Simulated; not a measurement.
Computed with DFT PBE, scalar-relativistic, plane waves, PAW. Settings: cutoff 420 eV, Γ-centred meshes spaced at most about 0.3 Å⁻¹, and about 0.25 Å⁻¹ or finer for metals (2π included), Gaussian smearing. No spin polarisation.

All energies are static (0 K, no zero-point motion).

Two relaxed structures of Zr2PdS3:

A. Space group P6/mmm (No. 191), hexagonal, a = 6.434 Å, c = 3.499 Å. Around Zr lie 6 S at 2.55 Å, 2 Zr at 3.50 Å, 3 Pd at 3.71 Å and 3 Zr at 3.71 Å; Pd is surrounded by 2 Pd at 3.50 Å, 12 S at 3.66 Å and 6 Zr at 3.71 Å; S is surrounded by 4 Zr at 2.55 Å, 4 S at 3.22 Å, 2 S at 3.50 Å and 4 Pd at 3.66 Å.

B. Space group P4/mmm (No. 123), tetragonal, a = 3.243 Å, c = 9.629 Å. Around Zr lie 4 S at 2.65 Å, 4 S at 2.88 Å, 1 Pd at 3.07 Å, 4 Zr at 3.24 Å and 1 Zr at 3.49 Å; Pd is surrounded by 8 S at 2.88 Å, 2 Zr at 3.07 Å and 4 Pd at 3.24 Å; S on a site of symmetry 4mm is surrounded by 4 Zr at 2.65 Å, 4 Pd at 2.88 Å and 5 S at 3.07–3.24 Å; S on a site of symmetry 4/mmm is surrounded by 8 Zr at 2.88 Å and 6 S at 3.07–3.24 Å.

Question: Which is lower in energy, and by how much?

Answer: B is lower, by 182 meV/atom. A has space group P6/mmm (No. 191), 20.9 Å³/atom and no gap on its mesh; B has Zr and Pd ordered on caesium chloride sites, space group P4/mmm (No. 123), 16.9 Å³/atom and no gap. Counting S atoms around Pd and Zr (those within 1.25 times the shortest such distance or 1.15 times the sum of covalent radii, 1.27 where that leaves under three; the shortest distance is added where it exceeds 1.18 times the sum of covalent radii), A has Zr 6, Pd 12 from 3.7 Å and B has Zr 8, Pd 8 from 2.9 Å. The denser one is the lower, and pressure would at first widen the difference. Both come from invented guesses. The lowest form computed isn't among them: it has space group P-4m2 (No. 115), 17.2 Å³/atom and lies 261 meV/atom below the best shown.

Cells relaxed within their symmetry can be saddle points. Some types were kept out of the candidates beforehand, so the set may lack a known form.
